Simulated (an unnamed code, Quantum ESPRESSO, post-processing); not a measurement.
# Ni(111), 4 layers, one monolayer of N on fcc sites against a metal electrode, part 4 of 7

How does the Fermi level of Ni(111), 4 layers, one monolayer of N on fcc sites move as charge is added against a counter-electrode?

Quantum ESPRESSO 7.5; plane-wave DFT, PBE, GBRV ultrasoft pseudopotentials; geometry by the unnamed code with PAW datasets.

So far. Step 5 (Self-consistent run): The electrode's potential over the Fermi level goes from 6.086 to 7.502 eV, the far face's from 5.066 to 5.075 eV. Step 6 (SCF with pw.x: charge 0.008 e): The electrode's potential over the Fermi level goes from 7.502 to 8.922 eV, the far face's from 5.075 to 5.066 eV.

### 7. Ground state: charge 0.0161 e

q4.in reads:

```
&control
  prefix = 'q4'
  outdir = './out'
  pseudo_dir = './pseudo'
  calculation = 'scf'
  tprnfor = .true.
/
&system
  ibrav = 0
  nat = 5
  ntyp = 2
  ecutwfc = 40
  ecutrho = 200
  occupations = 'smearing'
  smearing = 'mv'
  degauss = 0.02
  assume_isolated = 'esm'
  esm_bc = 'bc3'
  tot_charge = 0.0161
  nspin = 2
  starting_magnetization(1) = 0.12
/
&electrons
  conv_thr = 1e-08
  mixing_beta = 0.4
  electron_maxstep = 120
  mixing_mode = 'local-TF'
  startingpot = 'file'
/
ATOMIC_SPECIES
  Ni  58.6934  ni_pbe_v1.4.uspp.F.UPF
  N   14.0070  n_pbe_v1.2.uspp.F.UPF
CELL_PARAMETERS angstrom
  2.48901586975992 0.00000000000000 0.00000000000000
  1.24450793487996 2.15555097363471 0.00000000000000
  0.00000000000000 0.00000000000000 24.09681884260000
ATOMIC_POSITIONS crystal
  Ni  -0.000000000000 -0.000000000000 -0.054347409193
  Ni  0.333333333333 0.333333333333 0.029990401607
  Ni  0.666666666667 0.666666666667 0.114009352321
  Ni  -0.000000000000 -0.000000000000 0.202958749401
  N   0.333333333333 0.333333333333 0.248638615455
K_POINTS automatic
  12 12 1 0 0 0
```

Command:

```console
$ cp -r out/q3.save out/q4.save
$ OMP_NUM_THREADS=1 mpirun -n 4 pw.x -nk 4 -in q4.in > q4.out
```

What it wrote:

```text
[banner, memory and clock lines left out]
Program PWSCF v.7.5 starts
[...]
Message from routine setup:
[...]
number of electrons       =        76.98
     number of Kohn-Sham states=           46
     kinetic-energy cutoff     =      40.0000  Ry
     charge density cutoff     =     200.0000  Ry
[...]
number of k points=    19  Marzari-Vanderbilt smearing, width (Ry)=  0.0200
[...]
Dense  grid:    41797 G-vectors     FFT dimensions: (  24,  24, 216)
[...]
The initial density is read from file :
[...]
negative rho (up, down):  4.236E-04 5.131E-04
     Starting wfcs are   56 randomized atomic wfcs
[...]
negative rho (up, down):  3.557E-04 4.014E-04
[...]
estimated scf accuracy    <       2.63077344 Ry
     total magnetization       =     1.34 Bohr mag/cell
     absolute magnetization    =     1.80 Bohr mag/cell
[...]
negative rho (up, down):  4.691E-04 4.848E-04
[...]
estimated scf accuracy    <       1.78152024 Ry
     total magnetization       =     2.28 Bohr mag/cell
     absolute magnetization    =     2.59 Bohr mag/cell
[...]
negative rho (up, down):  5.660E-04 5.697E-04
[...]
estimated scf accuracy    <       0.96426186 Ry
     total magnetization       =     1.62 Bohr mag/cell
     absolute magnetization    =     2.17 Bohr mag/cell
[...]
negative rho (up, down):  6.064E-04 6.049E-04
[...]
estimated scf accuracy    <       0.06847925 Ry
     total magnetization       =     1.68 Bohr mag/cell
     absolute magnetization    =     2.23 Bohr mag/cell
[...]
negative rho (up, down):  6.374E-04 6.345E-04
[...]
estimated scf accuracy    <       0.03329925 Ry
     total magnetization       =     1.69 Bohr mag/cell
     absolute magnetization    =     2.24 Bohr mag/cell
[...]
negative rho (up, down):  6.019E-04 6.083E-04
[...]
estimated scf accuracy    <       0.00265972 Ry
     total magnetization       =     1.75 Bohr mag/cell
     absolute magnetization    =     2.27 Bohr mag/cell
[...]
negative rho (up, down):  4.733E-04 5.014E-04
[...]
estimated scf accuracy    <       0.00517183 Ry
     total magnetization       =     1.78 Bohr mag/cell
     absolute magnetization    =     2.29 Bohr mag/cell
[...]
negative rho (up, down):  2.691E-04 3.229E-04
[...]
estimated scf accuracy    <       0.00564083 Ry
     total magnetization       =     1.80 Bohr mag/cell
     absolute magnetization    =     2.31 Bohr mag/cell
[...]
negative rho (up, down):  1.644E-04 2.253E-04
[...]
estimated scf accuracy    <       0.00293948 Ry
     total magnetization       =     1.80 Bohr mag/cell
     absolute magnetization    =     2.31 Bohr mag/cell
[...]
negative rho (up, down):  1.216E-04 1.838E-04
[...]
estimated scf accuracy    <       0.00080641 Ry
     total magnetization       =     1.80 Bohr mag/cell
     absolute magnetization    =     2.31 Bohr mag/cell
[...]
negative rho (up, down):  1.283E-04 1.948E-04
[...]
estimated scf accuracy    <       0.00004152 Ry
     total magnetization       =     1.79 Bohr mag/cell
     absolute magnetization    =     2.31 Bohr mag/cell
[...]
negative rho (up, down):  1.390E-04 2.075E-04
[...]
estimated scf accuracy    <       0.00002459 Ry
     total magnetization       =     1.79 Bohr mag/cell
     absolute magnetization    =     2.31 Bohr mag/cell
[...]
negative rho (up, down):  2.054E-04 2.842E-04
[...]
estimated scf accuracy    <       0.00003101 Ry
     total magnetization       =     1.79 Bohr mag/cell
     absolute magnetization    =     2.31 Bohr mag/cell
[...]
negative rho (up, down):  2.279E-04 3.086E-04
[...]
estimated scf accuracy    <       0.00007241 Ry
     total magnetization       =     1.78 Bohr mag/cell
     absolute magnetization    =     2.31 Bohr mag/cell
[...]
negative rho (up, down):  2.200E-04 3.008E-04
[...]
estimated scf accuracy    <       0.00012771 Ry
     total magnetization       =     1.78 Bohr mag/cell
     absolute magnetization    =     2.31 Bohr mag/cell
[...]
negative rho (up, down):  1.985E-04 2.768E-04
[...]
estimated scf accuracy    <       0.00009144 Ry
     total magnetization       =     1.78 Bohr mag/cell
     absolute magnetization    =     2.31 Bohr mag/cell
[...]
negative rho (up, down):  1.976E-04 2.757E-04
[...]
estimated scf accuracy    <       0.00014376 Ry
     total magnetization       =     1.78 Bohr mag/cell
     absolute magnetization    =     2.31 Bohr mag/cell
[...]
negative rho (up, down):  2.267E-04 3.081E-04
[...]
estimated scf accuracy    <       0.00013694 Ry
     total magnetization       =     1.78 Bohr mag/cell
     absolute magnetization    =     2.31 Bohr mag/cell
[...]
negative rho (up, down):  2.226E-04 3.034E-04
[...]
estimated scf accuracy    <       0.00017322 Ry
     total magnetization       =     1.78 Bohr mag/cell
     absolute magnetization    =     2.31 Bohr mag/cell
[...]
negative rho (up, down):  1.916E-04 2.704E-04
[...]
estimated scf accuracy    <       0.00018342 Ry
     total magnetization       =     1.78 Bohr mag/cell
     absolute magnetization    =     2.31 Bohr mag/cell
[...]
negative rho (up, down):  2.680E-04 3.533E-04
[...]
estimated scf accuracy    <       0.00004298 Ry
     total magnetization       =     1.78 Bohr mag/cell
     absolute magnetization    =     2.31 Bohr mag/cell
[...]
negative rho (up, down):  3.289E-04 4.169E-04
[...]
estimated scf accuracy    <       0.00001820 Ry
     total magnetization       =     1.78 Bohr mag/cell
     absolute magnetization    =     2.31 Bohr mag/cell
[...]
negative rho (up, down):  3.811E-04 4.686E-04
[...]
estimated scf accuracy    <       0.00002225 Ry
     total magnetization       =     1.78 Bohr mag/cell
     absolute magnetization    =     2.31 Bohr mag/cell
[...]
negative rho (up, down):  3.783E-04 4.661E-04
[...]
estimated scf accuracy    <       0.00000340 Ry
     total magnetization       =     1.79 Bohr mag/cell
     absolute magnetization    =     2.31 Bohr mag/cell
[...]
negative rho (up, down):  3.998E-04 4.884E-04
[...]
estimated scf accuracy    <       0.00000096 Ry
     total magnetization       =     1.79 Bohr mag/cell
     absolute magnetization    =     2.31 Bohr mag/cell
[...]
negative rho (up, down):  3.889E-04 4.783E-04
[...]
estimated scf accuracy    <       0.00000132 Ry
     total magnetization       =     1.79 Bohr mag/cell
     absolute magnetization    =     2.31 Bohr mag/cell
[...]
negative rho (up, down):  4.079E-04 4.978E-04
[...]
estimated scf accuracy    <       0.00000023 Ry
     total magnetization       =     1.79 Bohr mag/cell
     absolute magnetization    =     2.31 Bohr mag/cell
[...]
negative rho (up, down):  4.120E-04 5.022E-04
[...]
estimated scf accuracy    <       0.00000058 Ry
     total magnetization       =     1.79 Bohr mag/cell
     absolute magnetization    =     2.31 Bohr mag/cell
[...]
negative rho (up, down):  4.237E-04 5.139E-04
[...]
estimated scf accuracy    <       0.00000061 Ry
     total magnetization       =     1.79 Bohr mag/cell
     absolute magnetization    =     2.31 Bohr mag/cell
[...]
negative rho (up, down):  4.285E-04 5.187E-04
[...]
estimated scf accuracy    <       0.00000009 Ry
     total magnetization       =     1.79 Bohr mag/cell
     absolute magnetization    =     2.31 Bohr mag/cell
[...]
negative rho (up, down):  4.272E-04 5.175E-04
[...]
estimated scf accuracy    <       0.00000012 Ry
     total magnetization       =     1.79 Bohr mag/cell
     absolute magnetization    =     2.31 Bohr mag/cell
[...]
negative rho (up, down):  4.252E-04 5.156E-04
[...]
estimated scf accuracy    <       0.00000007 Ry
     total magnetization       =     1.79 Bohr mag/cell
     absolute magnetization    =     2.31 Bohr mag/cell
[...]
negative rho (up, down):  4.268E-04 5.172E-04
[...]
estimated scf accuracy    <       0.00000007 Ry
     total magnetization       =     1.79 Bohr mag/cell
     absolute magnetization    =     2.31 Bohr mag/cell
[...]
negative rho (up, down):  4.267E-04 5.171E-04
[...]
the Fermi energy is   -10.3624 ev
!    total energy              =   -1393.03665520 Ry
     estimated scf accuracy    <          8.6E-10 Ry
     smearing contrib. (-TS)   =       0.00039178 Ry
     internal energy E=F+TS    =   -1393.03704697 Ry
[...]
one-electron contribution = -126848.60870242 Ry
     hartree contribution      =   63395.37851835 Ry
     xc contribution           =    -147.39091084 Ry
     ewald contribution        =   62207.58404794 Ry
     total magnetization       =     1.79 Bohr mag/cell
     absolute magnetization    =     2.31 Bohr mag/cell
     convergence has been achieved in  34 iterations
     negative rho (up, down):  4.267E-04 5.171E-04
[...]
Total force =     0.011149     Total SCF correction =     0.000392
[...]
```

This step gave:

| Quantity | Value |
| --- | --- |
| Fermi energy | -10.36 eV |
| site moments | 0.7283, 0.7082, 0.5322, -0.0221, -0.0479 μB |
| vacuum line at the lower end of the cell, over the Fermi level | 5.070 eV |
| slope of the potential above | 0.5412 eV/Å |
| vacuum line at the upper end of the cell, over the Fermi level | 10.36 eV |

The electrode's potential over the Fermi level goes from 8.922 to 10.361 eV, the far face's from 5.066 to 5.070 eV.

### 8. Self-consistent run: charge 0.0322 e

q5.in, as its differences from the input of step 7:

```diff
@@ -1,3 +1,3 @@
 &control
-  prefix = 'q4'
+  prefix = 'q5'
   outdir = './out'
@@ -18,3 +18,3 @@
   esm_bc = 'bc3'
-  tot_charge = 0.0161
+  tot_charge = 0.0322
   nspin = 2
```

Command:

```console
$ cp -r out/q4.save out/q5.save
$ OMP_NUM_THREADS=1 mpirun -n 4 pw.x -nk 4 -in q5.in > q5.out
```

What it wrote:

```text
[banner, memory and clock lines left out]
Program PWSCF v.7.5 starts
[...]
Message from routine setup:
[...]
number of electrons       =        76.97
     number of Kohn-Sham states=           46
     kinetic-energy cutoff     =      40.0000  Ry
     charge density cutoff     =     200.0000  Ry
[...]
number of k points=    19  Marzari-Vanderbilt smearing, width (Ry)=  0.0200
[...]
Dense  grid:    41797 G-vectors     FFT dimensions: (  24,  24, 216)
[...]
The initial density is read from file :
[...]
negative rho (up, down):  4.267E-04 5.170E-04
     Starting wfcs are   56 randomized atomic wfcs
[...]
negative rho (up, down):  5.120E-04 5.028E-04
[...]
estimated scf accuracy    <      11.92906171 Ry
     total magnetization       =     0.66 Bohr mag/cell
     absolute magnetization    =     1.11 Bohr mag/cell
[...]
negative rho (up, down):  9.152E-04 8.483E-04
[...]
estimated scf accuracy    <       4.45561311 Ry
     total magnetization       =     2.27 Bohr mag/cell
     absolute magnetization    =     2.55 Bohr mag/cell
[...]
negative rho (up, down):  1.053E-03 9.909E-04
[...]
estimated scf accuracy    <       3.08435932 Ry
     total magnetization       =     1.44 Bohr mag/cell
     absolute magnetization    =     1.94 Bohr mag/cell
[...]
negative rho (up, down):  1.178E-03 1.110E-03
[...]
estimated scf accuracy    <       0.23718447 Ry
     total magnetization       =     1.59 Bohr mag/cell
     absolute magnetization    =     2.12 Bohr mag/cell
[...]
negative rho (up, down):  1.198E-03 1.125E-03
[...]
estimated scf accuracy    <       0.09960708 Ry
     total magnetization       =     1.59 Bohr mag/cell
     absolute magnetization    =     2.14 Bohr mag/cell
[...]
negative rho (up, down):  1.097E-03 1.049E-03
[...]
estimated scf accuracy    <       0.01951004 Ry
     total magnetization       =     1.67 Bohr mag/cell
     absolute magnetization    =     2.20 Bohr mag/cell
[...]
negative rho (up, down):  8.484E-04 8.282E-04
[...]
estimated scf accuracy    <       0.01916418 Ry
     total magnetization       =     1.76 Bohr mag/cell
     absolute magnetization    =     2.26 Bohr mag/cell
[...]
negative rho (up, down):  4.149E-04 4.392E-04
[...]
estimated scf accuracy    <       0.02432052 Ry
     total magnetization       =     1.81 Bohr mag/cell
     absolute magnetization    =     2.30 Bohr mag/cell
[...]
negative rho (up, down):  1.570E-04 1.972E-04
[...]
estimated scf accuracy    <       0.01233596 Ry
     total magnetization       =     1.81 Bohr mag/cell
     absolute magnetization    =     2.30 Bohr mag/cell
[...]
negative rho (up, down):  3.520E-05 6.416E-05
[...]
estimated scf accuracy    <       0.00647315 Ry
     total magnetization       =     1.81 Bohr mag/cell
     absolute magnetization    =     2.31 Bohr mag/cell
[...]
negative rho (up, down):  3.736E-05 6.804E-05
[...]
estimated scf accuracy    <       0.00017245 Ry
     total magnetization       =     1.79 Bohr mag/cell
     absolute magnetization    =     2.30 Bohr mag/cell
[...]
negative rho (up, down):  4.719E-05 8.373E-05
[...]
estimated scf accuracy    <       0.00012565 Ry
     total magnetization       =     1.78 Bohr mag/cell
     absolute magnetization    =     2.30 Bohr mag/cell
[...]
negative rho (up, down):  7.327E-05 1.178E-04
[...]
estimated scf accuracy    <       0.00032310 Ry
     total magnetization       =     1.78 Bohr mag/cell
     absolute magnetization    =     2.30 Bohr mag/cell
[...]
negative rho (up, down):  1.027E-04 1.563E-04
[...]
estimated scf accuracy    <       0.00035853 Ry
     total magnetization       =     1.78 Bohr mag/cell
     absolute magnetization    =     2.30 Bohr mag/cell
[...]
negative rho (up, down):  1.080E-04 1.654E-04
[...]
estimated scf accuracy    <       0.00027330 Ry
     total magnetization       =     1.77 Bohr mag/cell
     absolute magnetization    =     2.31 Bohr mag/cell
[...]
negative rho (up, down):  1.160E-04 1.775E-04
[...]
estimated scf accuracy    <       0.00024012 Ry
     total magnetization       =     1.77 Bohr mag/cell
     absolute magnetization    =     2.31 Bohr mag/cell
[...]
negative rho (up, down):  1.330E-04 1.993E-04
[...]
estimated scf accuracy    <       0.00023400 Ry
     total magnetization       =     1.77 Bohr mag/cell
     absolute magnetization    =     2.31 Bohr mag/cell
[...]
negative rho (up, down):  1.936E-04 2.690E-04
[...]
estimated scf accuracy    <       0.00006023 Ry
     total magnetization       =     1.77 Bohr mag/cell
     absolute magnetization    =     2.31 Bohr mag/cell
[...]
negative rho (up, down):  2.212E-04 3.018E-04
[...]
estimated scf accuracy    <       0.00012675 Ry
     total magnetization       =     1.77 Bohr mag/cell
     absolute magnetization    =     2.31 Bohr mag/cell
[...]
negative rho (up, down):  2.760E-04 3.609E-04
[...]
estimated scf accuracy    <       0.00001176 Ry
     total magnetization       =     1.77 Bohr mag/cell
     absolute magnetization    =     2.31 Bohr mag/cell
[...]
negative rho (up, down):  3.463E-04 4.350E-04
[...]
estimated scf accuracy    <       0.00002753 Ry
     total magnetization       =     1.78 Bohr mag/cell
     absolute magnetization    =     2.31 Bohr mag/cell
[...]
negative rho (up, down):  3.833E-04 4.740E-04
[...]
estimated scf accuracy    <       0.00000266 Ry
     total magnetization       =     1.78 Bohr mag/cell
     absolute magnetization    =     2.32 Bohr mag/cell
[...]
negative rho (up, down):  3.833E-04 4.739E-04
[...]
estimated scf accuracy    <       0.00000145 Ry
     total magnetization       =     1.78 Bohr mag/cell
     absolute magnetization    =     2.32 Bohr mag/cell
[...]
negative rho (up, down):  3.974E-04 4.887E-04
[...]
estimated scf accuracy    <       0.00000073 Ry
     total magnetization       =     1.78 Bohr mag/cell
     absolute magnetization    =     2.32 Bohr mag/cell
[...]
negative rho (up, down):  4.208E-04 5.121E-04
[...]
estimated scf accuracy    <       0.00000179 Ry
     total magnetization       =     1.78 Bohr mag/cell
     absolute magnetization    =     2.32 Bohr mag/cell
[...]
negative rho (up, down):  4.300E-04 5.213E-04
[...]
estimated scf accuracy    <       0.00000063 Ry
     total magnetization       =     1.78 Bohr mag/cell
     absolute magnetization    =     2.32 Bohr mag/cell
[...]
negative rho (up, down):  4.272E-04 5.186E-04
[...]
estimated scf accuracy    <       0.00000046 Ry
     total magnetization       =     1.78 Bohr mag/cell
     absolute magnetization    =     2.32 Bohr mag/cell
[...]
negative rho (up, down):  4.285E-04 5.200E-04
[...]
estimated scf accuracy    <       0.00000010 Ry
     total magnetization       =     1.78 Bohr mag/cell
     absolute magnetization    =     2.32 Bohr mag/cell
[...]
negative rho (up, down):  4.291E-04 5.207E-04
[...]
estimated scf accuracy    <       0.00000004 Ry
     total magnetization       =     1.78 Bohr mag/cell
     absolute magnetization    =     2.32 Bohr mag/cell
[...]
negative rho (up, down):  4.315E-04 5.231E-04
[...]
estimated scf accuracy    <       0.00000002 Ry
     total magnetization       =     1.78 Bohr mag/cell
     absolute magnetization    =     2.32 Bohr mag/cell
[...]
negative rho (up, down):  4.317E-04 5.234E-04
[...]
the Fermi energy is   -13.2373 ev
!    total energy              =   -1393.02270226 Ry
     estimated scf accuracy    <          3.4E-09 Ry
     smearing contrib. (-TS)   =       0.00046080 Ry
     internal energy E=F+TS    =   -1393.02316306 Ry
[...]
one-electron contribution = -126832.33914345 Ry
     hartree contribution      =   63379.11073939 Ry
     xc contribution           =    -147.37880695 Ry
     ewald contribution        =   62207.58404794 Ry
     total magnetization       =     1.78 Bohr mag/cell
     absolute magnetization    =     2.32 Bohr mag/cell
     convergence has been achieved in  31 iterations
     negative rho (up, down):  4.317E-04 5.234E-04
[...]
Total force =     0.010695     Total SCF correction =     0.000532
[...]
```

Read from the output:

```
Fermi energy                                                   : -13.24 eV
magnetization                                                  : 1.78 μB
absolute magnetization                                         : 2.32 μB
site moments                                                   : 0.7281, 0.7093, 0.5294, -0.0237, -0.052 μB
vacuum line at the lower end of the cell, over the Fermi level : 5.067 eV
slope of the potential above                                   : 1.082 eV/Å
vacuum line at the upper end of the cell, over the Fermi level : 13.23 eV
```

The electrode's potential over the Fermi level goes from 10.361 to 13.235 eV, the far face's from 5.070 to 5.067 eV.

Gauss's law asks for a slope of 180.95 q/A = 1.086 eV/Å in the gap; the run gives 1.082.

Each curve counts from the Fermi level of its own run.

The potential energy (potential at -0.008 e) oscillates, so the rows of the table below give means over windows of 2.06 Å about each position, cut where the curve ends. Its maxima inside the range that stand out by 2 % of the span (Å: eV): -0.3: -0.276, 1.8: -0.447, 3.8: 0.203, 5.6: -10.4, 7.8: 7.16. Its minima: -1.3: -25.3, 0.7: -25.2, 2.8: -25.2, 4.9: -26.5, 5.9: -14.7.

The runs together. Table of potential energy by z; means over each step:

```csv
z (Å),potential at -0.008 e (eV),potential at 0 e (eV),potential at 0.008 e (eV),potential at 0.0161 e (eV),potential at 0.0322 e (eV)
-11.02,5.07,5.07,5.07,5.07,5.07
-8.96,5.07,5.07,5.07,5.07,5.07
-6.90,5.06,5.07,5.07,5.07,5.07
-4.84,5.05,5.06,5.05,5.05,5.05
-2.78,2.13,2.13,2.13,2.13,2.13
-0.72,-10.9,-10.9,-10.9,-10.9,-10.9
1.34,-11.1,-11.1,-11.1,-11.1,-11.1
3.40,-10.3,-10.3,-10.3,-10.3,-10.3
5.46,-15.2,-15.2,-15.2,-15.2,-15.2
7.52,6.34,6.56,6.78,7.01,7.47
9.58,6.75,7.50,8.26,9.02,10.6
11.64,6.29,7.50,8.71,9.94,12.4
```

### 9. Potential against charge, and the capacitance

This step gave:

```
mean capacitance (straight-line fit) : 1.679 μF/cm²
effective gap ε₀/C                   : 5.273 Å
```

Electrode's potential less the Fermi level against charge of the slab:

```csv
charge of the slab (1e13 e/cm²),electrode's potential less the Fermi level (eV)
-1.49,6.09
0.00,7.50
1.49,8.92
3.00,10.4
6.00,13.2
```

The differential capacitance by charge of the slab:

```csv
charge of the slab (1e13 e/cm²),differential capacitance (μF/cm²)
-0.75,1.69
0.75,1.68
2.25,1.68
4.50,1.67
```

[end of part 4 of 7]

[Logs are printed without paths, hosts, clocks, repeated set-up lines and the standing remarks that a program may print on its own settings, such as how far it seeks lower states.]

[Hosts, paths, dates, database ids (printed as entryN), source tags and the programs' standing remarks are cut or masked in the printed files.]

[Maps of the electrostatic potential energy from the unnamed code leave out the sawtooth potential of an applied field or a dipole correction, so their vacuum need not be flat; planar profiles and work functions include it.]
